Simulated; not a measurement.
**CsGeI₃, settings compared**

Launch command:

```bash
dft run input.yaml --threads 1 --pin off --max-ram 2560MiB --backend cpu --events-out ev --progress --plain --runs-dir out
```

input.yaml:

```yaml
crystal:
  lattice:
    - [6.11082792, 0.11586394, 0.04452903]
    - [0.11586394, 6.28271083, -0.05016817]
    - [0.04452903, -0.05016817, 6.14468572]
  atoms:
    - { symbol: Ge, position: [0.057154, 0.979082, 0.012289] }
    - { symbol: Cs, position: [0.496334, 0.529847, 0.482506] }
    - { symbol: I, position: [0.505372, 0.017372, 0.003245] }
    - { symbol: I, position: [0.000689, 0.587798, 0.025996] }
    - { symbol: I, position: [0.100503, 0.977964, 0.482945] }
kpoints:
  mp_grid: { grid: [3, 3, 3], shift: [0.0, 0.5, 0.0] }
magnetization:
  spin_polarized: false
scf:
  occupations: { method: fermi_dirac }
hamiltonian:
  pseudopotentials: { kind: paw }
  xc: r2scan
basis:
  ecutwfc: 500
output:
  forces: true
  stress: true
  eigenvalues: true
  write_density: true
  write_potential: true
  elf: true
  volumetric_format: npy
```

Origin of the cell: a known structure type with other elements, at an estimated volume, so it need not be a known compound.

The smearing width isn't typed, so it takes its default of 0.1 eV.

Output of this run (shortened):

```
Pseudopotentials: kind: paw
Pseudopotential: Ge, paw, valence charge 14, recommended cutoff 500 eV (meta_gga), Ge.paw
Pseudopotential: Cs, paw, valence charge 9, recommended cutoff 500 eV (meta_gga), Cs.paw
Pseudopotential: I, paw, valence charge 17, recommended cutoff 500 eV (meta_gga), I.paw
Functional definition: r2SCAN
  exchange = r2scan_x(k0 = k0, k1 = k1, a1 = a1)
  correlation = r2scan_c
Crystal: 5 atoms, lattice volume = 235.799 Å³
Basis set: ecut = 500 eV, 5979 PW (Γ), exchange–correlation on 180×192×180 points (64 copies of the dense FFT grid, shifted against one another)
Bands: 45, of which v1, the nominal top of the filled ones, is band 37 counted from 1 (36 counted from 0)
Symmetry: 1 space group operations
[… 11 lines left out …]
Initial density: superposition of atomic densities (neutral atoms: chi_scale 0, normalization atom), corrected by the library's trained network
Functional: x = r2scan, c = r2scan; τ floored in thin density (d = 2e-4 eV/Å³)
SCF iter   1: F=—  HF=-32577.118802 eV  Δρ=3.06e-3  dr2=2.42e-2  dr2_τ=4.29e-3
SCF iter   2: F=—  HF=-32577.136494 eV  Δρ=1.26e-3  dr2=4.01e-3  dr2_τ=1.21e-4  defer=23
SCF iter   3: F=—  HF=-32577.136198 eV  Δρ=5.15e-4  dr2=5.09e-4  dr2_τ=3.25e-5  defer=23
SCF iter   4: F=—  HF=-32577.136289 eV  Δρ=1.64e-4  dr2=6.11e-5  dr2_τ=4.00e-6  defer=23
SCF iter   5: F=—  HF=-32577.136310 eV  Δρ=4.24e-5  dr2=5.59e-6  dr2_τ=1.52e-7  defer=23
SCF iter   6: F=—  HF=-32577.136313 eV  Δρ=1.49e-5  dr2=7.44e-7  dr2_τ=2.12e-8  defer=23
SCF iter   7: F=-32577.136314 eV  HF=-32577.136314 eV  Δρ=3.77e-6  dr2=4.69e-8  dr2_τ=1.57e-9
SCF 1 converged in 7 iterations: F = -32577.136314 eV  dr2 = 4.69e-8
SCF converged after 7 iterations
Free energy (F): -32577.136314 eV
Harris-Foulkes:  -32577.136314 eV  (|F-HF|=5.83e-8)
Internal energy: -32577.136312 eV  (E = F + TS)
E sigma→0 (E₀):  -32577.136313 eV
Entropy (-TS):   -0.000002 eV (-0.000 meV/atom)
Fermi energy:    4.699867 eV
--- Per-component energies (eV) ---
  E_band       = -1551.330052
  E_kinetic    = 817.149480
  E_local      = -10796.086562  (includes V_loc(G=0)·N_el)
  E_nonlocal   = 172.503215
  E_hartree    = 5230.629668
  E_xc         = -593.778417
  E_vxc        = -624.358664  (∫ρ·V_xc dr)
  E_paw        = -21637.903913  (= ΣΔE_a)
  E_vpaw       = -1617.459026  (= ΣTr[D̂ρ^β])
  E_aug_tail   = -0.000077  (compensation charges beyond the density's cutoff)
  E_vtau       = 35.659133  (kinetic-family band-sum trace: ∫τ·v_τ [+ j·A + Jᵃ·Aᵃ] dr)
  E_ewald      = -5768.832977
  E_core_change = -0.816728  (= ΣΔE_core)
  E_smearing   = -0.000002  (= −TS)
  Σ components = -32577.136314   (vs F -32577.136314, Δ=0.00e0)
--- Forces (eV/Å), atoms counted from 1 ---
  atom   1  Ge     0.040335     1.454546     0.189891
  atom   2  Cs     0.181898    -0.206003     0.038606
  atom   3  I      0.301743     0.114364    -0.192543
  atom   4  I     -0.027167    -1.925593    -0.259563
  atom   5  I     -0.496772     0.562660     0.223634
  max |Σ_I F_I| component: 3.69e-5 eV/Å
--- Stress (GPa, compression-positive) ---
        0.411767      -0.356056      -0.247588
       -0.356056       2.733429       0.357599
       -0.247588       0.357599      -0.182456
  P = ⅓ Tr σ = 0.9876 GPa (9.876 kbar)
```

The same input was run again with these changes:

1. `kpoints.mp_grid.shift` [0.0, 0.5, 0.0] → [0.5, 0.5, 0.5]; `basis.ecutwfc` 500 → "40.4 Ry"
2. `hamiltonian.xc` r2scan → pbesol; `kpoints.mp_grid.grid` [3, 3, 3] → [1, 1, 1]
3. `basis.ecutwfc` 500 → "29.4 Ry"
4. `scf.max_iter` default → 1

```json
{"run": "base", "end": "converged", "SCF iterations": "7", "P (GPa)": "0.99", "max force component (eV/Å)": "1.926", "moment (μB)": "–", "ΔE(σ→0) (meV/atom)": "0"}
{"run": "1", "end": "converged", "SCF iterations": "7", "P (GPa)": "1.24", "max force component (eV/Å)": "1.851", "moment (μB)": "–", "ΔE(σ→0) (meV/atom)": "22.72"}
{"run": "2", "end": "converged", "SCF iterations": "9", "P (GPa)": "-0.87", "max force component (eV/Å)": "1.078", "moment (μB)": "–", "ΔE(σ→0) (meV/atom)": "–"}
{"run": "3", "end": "converged", "SCF iterations": "7", "P (GPa)": "0.99", "max force component (eV/Å)": "1.925", "moment (μB)": "–", "ΔE(σ→0) (meV/atom)": "2.09"}
{"run": "4", "end": "SCF not converged", "SCF iterations": "1", "P (GPa)": "–", "max force component (eV/Å)": "–", "moment (μB)": "–", "ΔE(σ→0) (meV/atom)": "–"}
```

Energies are compared only where functional, datasets, charge and starting cell are the same.

Not properties of the system: run 2 (too coarse or loose: `kpoints.mp_grid.grid` = [1, 1, 1]).

Caveats of the base run: no spin-orbit coupling, though heavy elements are present.

Run 3: the cutoff lies below the datasets' advice.

Time of the base run: 47 s on 1 thread of Intel(R) Xeon(R) Platinum 8259CL CPU @ 2.50GHz (Skylake/Cascade Lake), on a shared host, peak memory 0.89 GiB, from the program's own first density.
